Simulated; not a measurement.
Theory: DFT PBE, scalar-relativistic, plane waves, PAW. All cells share a 420 eV cutoff and Γ-centred k meshes spaced at most about 0.3 Å⁻¹ (about 0.25 or finer for metals, 2π included). Spin is collinear in cells that carry moments; the others ran without spin or lost their moments.

These are static total energies at zero pressure.

Question: Order these relaxed structures of In2WSe3 by energy, lowest first, with the energy over the lowest of them.
A.
(parallel moments up to 0.9 μB)
```xyz
12
Lattice="7.6464 0.0000 0.0000 -3.8232 6.6220 0.0000 0.0000 0.0000 6.2325" Properties=species:S:1:pos:R:3 pbc="T T T"
In    0.0000    4.4146    0.0000
In    0.0000    4.4146    3.1162
In    3.8232    2.2073    3.1162
In    3.8232    2.2073    0.0000
Se    5.5762    0.0000    4.6744
Se   -1.0351    1.7929    1.5581
Se    2.0702    0.0000    1.5581
Se    2.7881    4.8291    1.5581
Se    1.0351    1.7929    4.6744
Se   -2.7881    4.8291    4.6744
W     0.0000    0.0000    0.0000
W     0.0000    0.0000    3.1162
```

B.
(no moments)
```xyz
6
Lattice="3.4805 0.0000 0.0000 -1.7402 3.0142 0.0000 0.0000 0.0000 15.4713" Properties=species:S:1:pos:R:3 pbc="T T T"
In    1.7402    1.0047    9.8035
In    1.7402    1.0047    5.6679
W     0.0000    0.0000    0.0000
Se    0.0000    2.0095   13.8488
Se    0.0000    2.0095    1.6226
Se    0.0000    0.0000    7.7357
```

Answer: B (0 meV/atom), A (102 meV/atom). Forms: B P-6m2; A P6_3/mcm. Counting Se atoms around In and W (those within 1.25 times the shortest such distance or 1.15 times the sum of covalent radii; the shortest distance is added where it is long for a bond): B has In 3, W 6; A has In 6 from 3.2 Å, W 6. Both come from invented guesses.

No dispersion correction is applied, so the spacing and binding between layers, chains or molecules are poorly described (P-6m2), and this can change margins and order among such cells. These runs have no spin–orbit coupling, which can matter for W. Another magnetic order may lie lower. Cells relaxed within their symmetry can be saddle points. Some candidate types were left out of the draw beforehand, so a known form may be missing.
